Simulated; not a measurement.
Computed with DFT PBE, scalar-relativistic, plane waves, PAW. Settings: cutoff 420 eV, Γ-centred meshes spaced at most about 0.3 Å⁻¹, and about 0.25 Å⁻¹ or finer for metals (2π included), Gaussian smearing. No spin polarisation in the final relaxations.

Temperature and zero-point effects are left out.

Compare these two cells of NaSr2Sn3, each relaxed at this level.

A.

```cif
data_structure
_symmetry_space_group_name_H-M 'P6/mmm'
_symmetry_Int_Tables_number 191
_cell_length_a 6.8141
_cell_length_b 6.8141
_cell_length_c 5.5354
_cell_angle_alpha 90.000
_cell_angle_beta 90.000
_cell_angle_gamma 120.000
_cell_volume 222.59
loop_
_atom_site_label
_atom_site_type_symbol
_atom_site_symmetry_multiplicity
_atom_site_Wyckoff_symbol
_atom_site_fract_x
_atom_site_fract_y
_atom_site_fract_z
_atom_site_occupancy
Na1 Na 1 a 0.00000 0.00000 0.00000 1
Sr1 Sr 2 c 0.33333 0.66667 0.00000 1
Sn1 Sn 3 g 0.50000 0.00000 0.50000 1
```

B.

```cif
data_structure
_symmetry_space_group_name_H-M 'R-3m:H'
_symmetry_Int_Tables_number 166
_cell_length_a 6.4668
_cell_length_b 6.4668
_cell_length_c 15.1940
_cell_angle_alpha 90.000
_cell_angle_beta 90.000
_cell_angle_gamma 120.000
_cell_volume 550.28
loop_
_atom_site_label
_atom_site_type_symbol
_atom_site_symmetry_multiplicity
_atom_site_Wyckoff_symbol
_atom_site_fract_x
_atom_site_fract_y
_atom_site_fract_z
_atom_site_occupancy
Na1 Na 3 b 0.33333 0.66667 0.16667 1
Sr1 Sr 6 c 0.33333 0.66667 0.79325 1
Sn1 Sn 9 e 0.16667 0.33333 0.33333 1
```

Question: Which is lower in energy, and by how much?

Answer: B is lower, by 213 meV/atom. A has space group P6/mmm (No. 191), 37.1 Å³/atom and no gap on its mesh; B has space group R-3m (No. 166), 30.6 Å³/atom and no gap. Counting all near atoms (those within 1.25 times the shortest distance at each site; a plus sign parts nearer from farther groups), A has Na 6+12, Sr 6+6, Sn 8 and B has Na 6+6, Sr 16, Sn 6+6. The denser one is the lower, and pressure would at first widen the difference. In A, Na has 6 Sr at 3.93 Å and 12 Sn at 4.39 Å; Sr is surrounded by 6 Sn at 3.40 Å, 3 Na at 3.93 Å and 3 Sr at 3.93 Å; around Sn lie 4 Sr at 3.40 Å, 4 Sn at 3.41 Å and 4 Na at 4.39 Å. In B, Na has 6 Sn at 3.15 Å and 6 Sr at 3.78 Å; Sr has 9 Sn at 3.65–3.76 Å, 3 Na at 3.78 Å and 4 Sr at 3.85–3.93 Å; Sn is surrounded by 2 Na at 3.15 Å, 4 Sn at 3.23 Å and 6 Sr at 3.65–3.76 Å. Both come from invented guesses.

Cells relaxed within their symmetry can be saddle points.

Run times: of two of the runs behind this (PBE cell relaxation; inputs of 6 atoms), the shorter needed 98 s of wall time and the longer 1.8 min, on one thread of Arm Neoverse V1. Launch command: `dft run input.yaml --threads 1 --pin off --max-ram 2560MiB --backend cpu --events-out ev --progress --plain --runs-dir out`. The hosts were shared with other jobs. The program was a development build.
